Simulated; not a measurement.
Al4As3N, ordered on the zincblende lattice (I-42m) with 8 atoms a cell, relaxed with r2SCAN. N is surrounded by 4 Al at 1.96 Å; Al is surrounded by 1 N at 1.96 Å and 3 As at 2.42–2.49 Å; As is surrounded by 4 Al at 2.42 Å; As is surrounded by 4 Al at 2.49 Å.

Space group I-42m (No. 121). a = 5.357 Å, b = 5.357 Å, c = 10.516 Å, α = 90.00°, β = 90.00°, γ = 90.00°
```
atom  site  symmetry       x       y       z
   N    2a      -42m  0.0000  0.0000  0.0000
  Al    8i       ..m  0.2915  0.2915  0.3901
  As    4d      -4..  0.5000  0.0000  0.2500
  As    2b      -42m  0.5000  0.5000  0.0000
```

3 runs of the program on this cell differ in the functional (and in the settings that go with it). Levels are in eV from each run's valence top; v1 is the last filled band, c1 the first empty one.

Run A, mean stress -0.1 GPa (compression positive):

| point | v2 | v1 | c1 | c2 |
| --- | --- | --- | --- | --- |
| Γ | -0.10 | -0.08 | 1.40 | 3.21 |
| X | -0.22 | -0.06 | 2.29 | 4.44 |
| P | -0.17 | -0.12 | 3.02 | 4.33 |
| N | -1.57 | -0.11 | 3.87 | 4.14 |

Run B, mean stress +2.2 GPa (compression positive):

| point | v2 | v1 | c1 | c2 |
| --- | --- | --- | --- | --- |
| Γ | -0.07 | -0.07 | 0.72 | 2.36 |
| X | -0.19 | -0.05 | 1.55 | 3.54 |
| P | -0.15 | -0.10 | 2.27 | 3.44 |
| N | -1.47 | -0.13 | 3.09 | 3.33 |

Run C, mean stress 0.0 GPa (compression positive):

| point | v2 | v1 | c1 | c2 |
| --- | --- | --- | --- | --- |
| Γ | -0.08 | -0.05 | 1.13 | 2.92 |
| X | -0.20 | -0.06 | 1.97 | 4.15 |
| P | -0.15 | -0.11 | 2.65 | 3.99 |
| N | -1.50 | -0.10 | 3.53 | 3.77 |

Question: Match the runs to PBE, r2SCAN, HSE06.

Answer: A is HSE06, B is PBE, C is r2SCAN. In order of the gap: PBE 0.72, r2SCAN 1.13, HSE06 1.40 eV.

The calculation is spin-unpolarised, and the structure need not be a phase that has been made.

Spin-orbit coupling is left out.

The stress of a hybrid is loosely converged in these runs.

The meshes of the hybrids are coarse, so their gaps aren't converged to the digits shown.

Wall times with 8 atoms in the input: PBE band structure, 8.8 s; r2SCAN single point, 9.5 s; r2SCAN relaxation, 31 s; PBE relaxation, 34 s; HSE06 single point, 1.9 min. They ran on 4 threads of Arm Neoverse V2. Launch command: `dft run input.yaml --threads 4 --pin off --max-ram 6451MiB --backend cpu --events-out ev --progress --plain --runs-dir out`. Each time covers all that its run computed. The hosts were shared, and the program was a development build.
